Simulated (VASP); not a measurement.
# NiH (Pm-3m) in VASP: density of states with PBEsol

Aim: the density of states of NiH with PBEsol.

Program: VASP 6.6.1. These are calculated values, not measurements. Logs are shortened: lines on timing, memory, paths and dates and some standing lists are left out, and cuts for length are marked.

## 1. The structure

Symmetry: Pm-3m, No. 221, cubic system. Conventional cell: a = 2.509 Å, b = 2.509 Å, c = 2.509 Å, α = 90.00°, β = 90.00°, γ = 90.00°. Ni (site symmetry m-3m) has 8 H at 2.17 Å as nearest neighbours. H (site symmetry m-3m) is surrounded by 8 Ni at 2.17 Å.

The cell was built by a generator and needn't be a form met in nature.

## 2. Density of states, PBEsol

Input file POSCAR:

```
NiH
1.0
    2.5086400000      0.0000000000      0.0000000000
    0.0000000000      2.5086400000      0.0000000000
    0.0000000000      0.0000000000      2.5086400000
Ni H
1 1
Direct
    0.0000000000      0.0000000000      0.0000000000
    0.5000000000      0.5000000000      0.5000000000
```

Input file INCAR.step1:

```
PREC = Accurate ; ENCUT = 520
EDIFF = 1E-6 ; ISMEAR = -1
SIGMA = 0.1 ; LREAL = False
LASPH = True ; NELM = 100
ALGO = Normal ; ISIF = 2
LWAVE = False ; LCHARG = True
LMAXMIX = 4 ; GGA = PS
NBANDS = 12
```

Input file KPOINTS.step1:

```
Automatic mesh
0
Gamma
  13 13 13
```

Input file INCAR.step2:

```
PREC = Accurate ; ENCUT = 520
EDIFF = 1E-6 ; ISMEAR = -5
SIGMA = 0.1 ; LREAL = False
LASPH = True ; NELM = 100
ALGO = Normal ; ISIF = 2
LWAVE = False ; LCHARG = False
LMAXMIX = 4 ; GGA = PS
LORBIT = 10 ; NBANDS = 12
NEDOS = 1001 ; ICHARG = 11
```

Input file KPOINTS.step2:

```
Automatic mesh
0
Gamma
  20 20 20
```

Potentials or basis: VASP PAW PBE potentials, release 64 (Ni, H).

Launch:

```bash
$ cat potpaw_PBE.64/Ni/POTCAR potpaw_PBE.64/H/POTCAR > POTCAR
$ cp INCAR.step1 INCAR
$ cp KPOINTS.step1 KPOINTS
$ mpirun -np 1 vasp_std > vasp.out
$ cp INCAR.step2 INCAR
$ cp KPOINTS.step2 KPOINTS
$ mpirun -np 1 vasp_std > vasp.out
```

OUTCAR:

```text
PREC = Accurate
   ENCUT = 520
   EDIFF = 1E-6
   ISMEAR = -5
   LREAL = False
   LASPH = True
   NELM = 100
   ISIF = 2
   GGA = PS
   LORBIT = 10
   ICHARG = 11

 ion  position               nearest neighbor table
   1  0.000  0.000  0.000-
   2  0.500  0.500  0.500-

  LATTYP: Found a simple cubic cell.
 ALAT       =     2.5086400000

  Lattice vectors:

 A1 = (   2.5086400000,   0.0000000000,   0.0000000000)
 A2 = (   0.0000000000,   2.5086400000,   0.0000000000)
 A3 = (   0.0000000000,   0.0000000000,   2.5086400000)

Analysis of symmetry for initial positions (statically):
=====================================================================
 Subroutine PRICEL returns:
 Original cell was already a primitive cell.

 Routine SETGRP: Setting up the symmetry group for a
 simple cubic supercell.

 Subroutine GETGRP returns: Found 48 space group operations
 (whereof 48 operations were pure point group operations)
 out of a pool of 48 trial point group operations.

The static configuration has the point symmetry O_h .

Analysis of symmetry for dynamics (positions and initial velocities):
=====================================================================
 Subroutine PRICEL returns:
 Original cell was already a primitive cell.

 Routine SETGRP: Setting up the symmetry group for a
 simple cubic supercell.

 Subroutine GETGRP returns: Found 48 space group operations
 (whereof 48 operations were pure point group operations)
 out of a pool of 48 trial point group operations.

The dynamic configuration has the point symmetry O_h .

 Subroutine INISYM returns: Found 48 space group operations
 (whereof 48 operations are pure point group operations),
 and found     1 'primitive' translations

----------------------------------------------------------------------------------------

                                     Primitive cell

  volume of cell :      15.7876

  direct lattice vectors                    reciprocal lattice vectors
     2.508640000  0.000000000  0.000000000     0.398622361  0.000000000  0.000000000
     0.000000000  2.508640000  0.000000000     0.000000000  0.398622361  0.000000000
     0.000000000  0.000000000  2.508640000     0.000000000  0.000000000  0.398622361

  length of vectors
     2.508640000  2.508640000  2.508640000     0.398622361  0.398622361  0.398622361

[... 92 lines left out ...]
   PSTRESS=    0.0 pullay stress
   NELECT =      11.0000    total number of electrons
   NUPDOWN=      -1.0000    fix difference up-down
   EMIN   =  10.00;   EMAX   =-10.00  energy-range for DOS
   EFERMI =   0.00;   METHOD = LEGACY
   ISMEAR =    -5;   SIGMA  =   0.10  broadening in eV -4-tet -1-fermi 0-gaus
   EFERMI_NEDOS =   21; number of points for ismear=-14 and -15
   IALGO  =     38    algorithm
   IMIX   =      4    mixing-type and parameters
     AMIX     =   0.40;   BMIX     =  1.00
     AMIX_MAG =   1.60;   BMIX_MAG =  1.00
  volume/ion in A,a.u.               =       7.89        53.27
  Fermi-wavevector in a.u.,A,eV,Ry     =   1.451334  2.742624 28.658911  2.106371
  Thomas-Fermi vector in A             =   2.568843
   LORBIT       =     10    0 simple, 1 ext, 2 COOP (PROOUT), +10 PAW based schemes
   GGA     = PS    functional components
   LHFCALC =     F    Hartree Fock is set to
   AEXX    =    0.0000 exact exchange contribution
   IVDW    =     0    specifies the selected vdW correction
   LEPSILON=     F    determine dielectric tensor
   LRPA    =     F    only Hartree local field effects (RPA)
 non-spin polarized calculation
 Fermi weights with tetrahedron method with Bloechl corrections
  energy-cutoff  :      520.00
  volume of cell :       15.79
 maximum number of plane-waves:       445
 NGX is ok and might be reduce to    20

 number of electron      10.9999995 magnetization

 Free energy of the ion-electron system (eV)
  ---------------------------------------------------
  ext. energy  EPLUGINS =         0.00000000
  ---------------------------------------------------
  free energy    TOTEN  =        -8.59807560 eV

  energy without entropy =       -8.59807560  energy(sigma->0) =       -8.59807560

 E-fermi :   6.4254     XC(G=0): -12.2105

 val. band max:        6.4436981697   @ k =   0.5000   0.2500   0.1000
 cond. band min:       6.3939780214   @ k =   0.4000   0.4000   0.4000
 fundamental gap:     -0.0497201482
 Fermi energy:         6.4254065504

 k-point     1 :       0.0000    0.0000    0.0000
  band No.  band energies     occupation
      1      -3.9405      2.00000
      2       3.7121      2.00000
      3       3.7121      2.00000
      4       6.2470      2.00000
      5       6.2470      2.00000
      6       6.2470      2.00000
      7      17.2674      0.00000
      8      20.9324      0.00000
      9      20.9324      0.00000
     10      20.9324      0.00000
     11      25.3086      0.00000
     12      25.3086      0.00000
[... 331 lines left out ...]
 k-point    24 :       0.2000    0.1000    0.0000
  band No.  band energies     occupation
      1      -2.7897      2.00000
      2       3.8888      2.00000
      3       4.0330      2.00000
      4       5.8327      2.00000
      5       5.9433      2.00000
      6       6.1927      2.00000
      7      13.1559      0.00000
      8      17.9594      0.00000
      9      22.5809      0.00000
     10      22.6876      0.00000
     11      27.8119      0.00000
     12      32.1120      0.00000

 [... further k-points ...]
[... 5 lines left out ...]
  --------------------------------------------------------------------------------------
  -------------------------------------------------------------------------------------
  Total       -1.9822079     -1.9822079     -1.9822079     -0.0000000      0.0000000     -0.0000000
  in kB     -201.1614522   -201.1614522   -201.1614522     -0.0000000      0.0000000     -0.0000000
  external PRESSURE =    -201.1614522 kB  Pullay stress =       0.0000000 kB

 VOLUME and BASIS-vectors are now :
 -----------------------------------------------------------------------------
  energy-cutoff  :      520.00
  volume of cell :       15.79
      direct lattice vectors                 reciprocal lattice vectors
     2.508640000  0.000000000  0.000000000     0.398622361  0.000000000  0.000000000
     0.000000000  2.508640000  0.000000000     0.000000000  0.398622361  0.000000000
     0.000000000  0.000000000  2.508640000     0.000000000  0.000000000  0.398622361

 POSITION                                       TOTAL-FORCE (eV/Angst)
 -----------------------------------------------------------------------------------
      0.00000      0.00000      0.00000         0.000000      0.000000      0.000000
      1.25432      1.25432      1.25432         0.000000      0.000000      0.000000
 -----------------------------------------------------------------------------------
    total drift:                               -0.000000      0.000000      0.000000

  FREE ENERGIE OF THE ION-ELECTRON SYSTEM (eV)
  ---------------------------------------------------
  free  energy   TOTEN  =        -8.5980756034 eV

  energy  without entropy=       -8.5980756034  energy(sigma->0) =       -8.59807560

 total charge

# of ion       s       p       d       tot
------------------------------------------
    1        0.401   0.355   8.416   9.172
    2        0.386   0.018   0.000   0.404
--------------------------------------------------
tot          0.786   0.374   8.416   9.576
```

OUTCAR.step1:

```text
PREC = Accurate
   ENCUT = 520
   EDIFF = 1E-6
   ISMEAR = -1
   LREAL = False
[... 583 lines left out ...]
      0.00000      0.00000      0.00000         0.000000      0.000000      0.000000
      1.25432      1.25432      1.25432         0.000000      0.000000      0.000000
 -----------------------------------------------------------------------------------
    total drift:                               -0.000000      0.000000      0.000000

  FREE ENERGIE OF THE ION-ELECTRON SYSTEM (eV)
  ---------------------------------------------------
  free  energy   TOTEN  =        -8.6213831610 eV

  energy  without entropy=       -8.5683526068  energy(sigma->0) =       -8.59486788
```

Wall time 16 s (1 thread of Intel Xeon 6975P-C (Granite Rapids), shared host); peak memory 0.18 GiB.

What came out:

```
Valence electrons inside the program's atomic spheres : Ni 9.17; H 0.40
```

Levels at points of the mesh, in eV from the Fermi level:
```tsv
k point	band 4	band 5	band 6	band 7	band 8	band 9
(0.00, 0.00, 0.00)	-0.18	-0.18	-0.18	10.84	14.51	14.51
(0.50, 0.00, 0.00)	-1.03	-1.03	-0.10	2.12	13.60	20.35
(0.50, 0.50, 0.00)	-0.82	0.36	2.66	2.83	2.83	7.97
(0.50, 0.50, 0.50)	0.29	0.40	0.40	8.90	8.90	8.90
```

States per cell in windows of 1 eV (zero at the Fermi level; states under -8 eV left out):
| from (eV) | total | Ni1_d | Ni1_p | Ni1_s | H2_s | H2_p | H2_d |
| --- | --- | --- | --- | --- | --- | --- | --- |
| -8.0 | 0.24 | 0.01 | 0.03 | 0.05 | 0.04 | 0.00 | 0.00 |
| -7.0 | 0.43 | 0.04 | 0.06 | 0.05 | 0.08 | 0.00 | 0.00 |
| -6.0 | 0.71 | 0.20 | 0.07 | 0.02 | 0.14 | 0.00 | 0.00 |
| -5.0 | 0.25 | 0.11 | 0.01 | 0.00 | 0.04 | 0.00 | 0.00 |
| -4.0 | 0.20 | 0.11 | 0.01 | 0.03 | 0.01 | 0.00 | 0.00 |
| -3.0 | 2.39 | 1.99 | 0.05 | 0.11 | 0.01 | 0.01 | 0.00 |
| -2.0 | 2.45 | 2.18 | 0.06 | 0.02 | 0.00 | 0.01 | 0.00 |
| -1.0 | 4.11 | 3.85 | 0.06 | 0.03 | 0.01 | 0.00 | 0.00 |
| 0.0 | 0.64 | 0.48 | 0.04 | 0.01 | 0.04 | 0.00 | 0.00 |
| 1.0 | 0.33 | 0.16 | 0.02 | 0.00 | 0.07 | 0.00 | 0.00 |
| 2.0 | 0.46 | 0.22 | 0.04 | 0.09 | 0.01 | 0.00 | 0.00 |
| 3.0 | 0.54 | 0.16 | 0.09 | 0.10 | 0.03 | 0.01 | 0.00 |
| 4.0 | 0.60 | 0.12 | 0.10 | 0.11 | 0.07 | 0.01 | 0.00 |
| 5.0 | 0.44 | 0.07 | 0.09 | 0.07 | 0.06 | 0.01 | 0.00 |
| 6.0 | 0.43 | 0.05 | 0.13 | 0.04 | 0.05 | 0.01 | 0.00 |
| 7.0 | 0.43 | 0.05 | 0.15 | 0.02 | 0.05 | 0.01 | 0.00 |

Caveat: the PAW data sets were made with another functional, which shifts forces and pressure a little; tetrahedron occupations give inexact forces and stress in metals.
